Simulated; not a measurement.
Relaxation of UAs2-type ThSb₂, step by step

The computed numbers are results of PBE, scalar-relativistic (no spin polarisation) in a plane-wave PAW code at 420 eV, Γ-centred 4×4×2 mesh, 0.05 eV Gaussian smearing; PAW files: the program's generated set soft_2.

The compound is reported in the structure type of the start.

```yaml
crystal:
  lattice:
    - [4.7395397999, 0.0, 0.0]
    - [0.0, 4.7395397999, 0.0]
    - [0.0, 0.0, 8.3558893893]
  atoms:
    - { symbol: Th, position: [0.5, 0.0, 0.2058] }
    - { symbol: Th, position: [0.0, 0.5, 0.7942] }
    - { symbol: Sb, position: [0.5, 0.0, 0.6497] }
    - { symbol: Sb, position: [0.0, 0.5, 0.3503] }
    - { symbol: Sb, position: [0.0, 0.0, 0.0] }
    - { symbol: Sb, position: [0.5, 0.5, 0.0] }
basis:
  ecutwfc: 420
  ecutrho_ratio: 4
kpoints:
  mp_grid: { grid: [4, 4, 2] }
hamiltonian:
  xc: pbe
scf:
  occupations: { method: gaussian, width: 0.05 }
output:
  forces: true
  stress: true
  eigenvalues: true
relax:
  f_tol: 0.04
  max_steps: 40
  cell: { stress_tol: 0.4, fix: [volume] }
```

Launched as:
```sh
dft run input.yaml --threads 4 --pin off --max-ram 6144MiB --backend cpu --events-out ev --progress --plain --runs-dir out
```

Positions (Å) and forces (eV/Å) at the first step:

```xyz
6
Lattice="4.740 0.000 0.000 0.000 4.740 0.000 0.000 0.000 8.356" Properties=species:S:1:pos:R:3:forces:R:3 pbc="T T T"
Th    2.370    0.000    1.720    0.000    0.000    4.794
Th    0.000    2.370    6.636    0.000    0.000   -4.794
Sb    2.370    0.000    5.429    0.000    0.000   -0.022
Sb    0.000    2.370    2.927    0.000    0.000    0.022
Sb    0.000    0.000    0.000    0.000    0.000    0.000
Sb    2.370    2.370    0.000    0.000    0.000    0.000
```

Where does the relaxation end?

After 7 further evaluations the energy is 683.8 meV/atom lower and the largest force component 0.014 eV/Å; space group P4/nmm. The volume was held, and the pressure there is -3.2 GPa, so this isn't the equilibrium cell.
```xyz
6
Lattice="4.453 0.000 0.000 0.000 4.453 0.000 0.000 0.000 9.468" Properties=species:S:1:pos:R:3 pbc="T T T"
Th    2.226    0.000    2.627
Th    0.000    2.226    6.840
Sb    2.226    0.000    5.972
Sb    0.000    2.226    3.496
Sb    0.000    0.000    0.000
Sb    2.226    2.226    0.000
```

The course:

```tsv
step	E − E(end) (meV/atom)	largest force component (eV/Å)	P (GPa)	a (Å)	b (Å)	c (Å)	accepted
1	683.83	4.794	6.25	4.740	4.740	8.356	yes
2	400.90	3.741	1.70	4.732	4.732	8.382	yes
3	170.23	2.222	-1.65	4.693	4.693	8.522	yes
4	35.80	0.242	-3.43	4.615	4.615	8.814	yes
5	17.08	0.274	-3.46	4.547	4.547	9.078	yes
6	2.12	0.073	-3.38	4.478	4.478	9.359	yes
7	1.41	0.016	-3.30	4.453	4.453	9.468	yes
8	0.00	0.014	-3.20	4.453	4.453	9.468	yes
```

Late in the path the plane-wave basis is renewed for the changed cell, which shifts energy and pressure at the same geometry (Pulay error), so rows before the renewal hold an offset.

Step 5 in full:

```xyz
6
Lattice="4.547 0.000 0.000 0.000 4.547 0.000 0.000 0.000 9.078" Properties=species:S:1:pos:R:3:forces:R:3 pbc="T T T"
Th    2.274    0.000    2.485    0.000    0.000    0.218
Th    0.000    2.274    6.593    0.000    0.000   -0.218
Sb    2.274    0.000    5.746    0.000    0.000    0.274
Sb    0.000    2.274    3.332    0.000    0.000   -0.274
Sb    0.000    0.000    0.000    0.000    0.000    0.000
Sb    2.274    2.274    0.000    0.000    0.000    0.000
```

Cost: 40 s on 4 threads of Arm Neoverse N1 (shared host), peak memory 0.66 GiB.

Scalar-relativistic only: spin–orbit splittings of the heavy atoms' levels are missing. The k-mesh is coarse, so small energy differences aren't converged.
